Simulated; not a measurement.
**ReSe₂: one input, then a changed one**

The structure comes from a relaxation in the same program, started in the fluorite type. Whether it is a known phase or the ground state wasn't checked. The listed cell was then made from it by scaling, straining or moving an atom.

First run: DFT, PBE, PAW with the program's default frozen-core files, scalar-relativistic.

Command: `dft run input.yaml --threads 1 --pin off --max-ram 4096MiB --backend cpu --events-out ev --progress --plain --runs-dir out` The run took 17 s on 1 thread of Intel(R) Xeon(R) Processor @ 2.50GHz (Skylake/Cascade Lake), on a shared host, peak memory 0.47 GiB.

```yaml
crystal:
  lattice:
    - [0.0, 3.1025607, 3.1025607]
    - [3.1025607, 0.0, 3.1025607]
    - [3.1025607, 3.1025607, 0.0]
  atoms:
    - { symbol: Re, position: [0.0, 0.0, 0.0] }
    - { symbol: Se, position: [0.25, 0.25, 0.25] }
    - { symbol: Se, position: [0.75, 0.75, 0.75] }
kpoints:
  mp_grid: { grid: [10, 10, 10] }
scf:
  occupations: { method: fermi_dirac, width: 0.03 }
hamiltonian:
  xc: pbe
  pseudopotentials: { kind: paw }
output:
  forces: true
  stress: true
  eigenvalues: true
  efg: { contact_densities: true }
  write_density: true
  write_potential: true
  elf: true
  volumetric_format: npy
```

Result: converged; pressure -7.24 GPa; 7 SCF iterations.

Spin polarisation is left out, and whether a magnetic state lies lower isn't shown here.

Spin–orbit coupling is left out, though it moves levels of the heavy atoms by tenths of an eV or more.

The input is then changed:

```diff
@@ -14,5 +14,5 @@
 hamiltonian:
   xc: pbe
-  pseudopotentials: { kind: paw }
+  pseudopotentials: { kind: paw_fr }
 output:
   forces: true
@@ -20,7 +20,6 @@
   eigenvalues: true
   efg: { contact_densities: true }
-  write_density: true
-  write_potential: true
-  elf: true
-  volumetric_format: npy
+magnetization:
+  noncollinear: true
+  spin_orbit: true
```

(1) What does the second run give?

## Answers

(1) It converged; pressure -6.46 GPa; 10 SCF iterations.
